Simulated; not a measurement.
Single point with PBE, collinear spin. Cutoff 420 eV, PAW datasets, 6×6×6 Γ-centred k mesh, fermi-dirac filling (width 0.0257 eV).

Computed maps in the lattice plane spanned by b (left to right, 4.21 Å, 13 points from zero) and c (bottom to top, 4.21 Å, 13 points from zero), 90° apart, at height 0.000 along a. The fields are smooth PAW ones with compensation charges, not the true ones near nuclei.

Valence density. Digits on a logarithmic scale: 0 up to 0.03 e/Å³, each further digit a factor of 1.6, 9 from 1.3 e/Å³ up:
```
9995799997699
9964579975469
6543345543346
7753212212357
9974100001479
9995200002599
9995200002599
9974100001479
7753212212357
6643345543345
9964579975469
9996799997599
9996799997699
```

Spin density. Ten even steps from '0' (0.00 e/Å³) to '9' (11.50 e/Å³):
```
3100000000001
0000000000000
0000000000000
0000000000000
0000000000000
0000000000000
0000000000000
0000000000000
0000000000000
0000000000000
0000000000000
3100000000001
9300000000003
```

Problem. The cell is NaCoF3. Which atoms lie within 0.2 Å of this plane, and where (fractions of b and c)?

Solution. Co at (0.00, 0.00), F at (0.50, 0.00), F at (0.00, 0.50). The whole cell:
```yaml
crystal:
  lattice:
    - [4.20946, 0.00000, 0.00000]
    - [0.00000, 4.20946, 0.00000]
    - [0.00000, 0.00000, 4.20946]
  atoms:
    - { symbol: Co, position: [0.00000, 0.00000, 0.00000] }
    - { symbol: F, position: [0.50000, 0.00000, 0.00000] }
    - { symbol: F, position: [0.00000, 0.50000, 0.00000] }
    - { symbol: F, position: [0.00000, 0.00000, 0.50000] }
    - { symbol: Na, position: [0.50000, 0.50000, 0.50000] }
```

Magnetic state (reached from a saved solution, and it need not be the lowest): Co1 up.

Origin: a known structure type with other elements, at an estimated volume, so it need not be a known compound.

Run time: the run behind this (5 atoms in its input) took 2.1 min (wall time) on one thread (processor not recorded). The program was a development build.
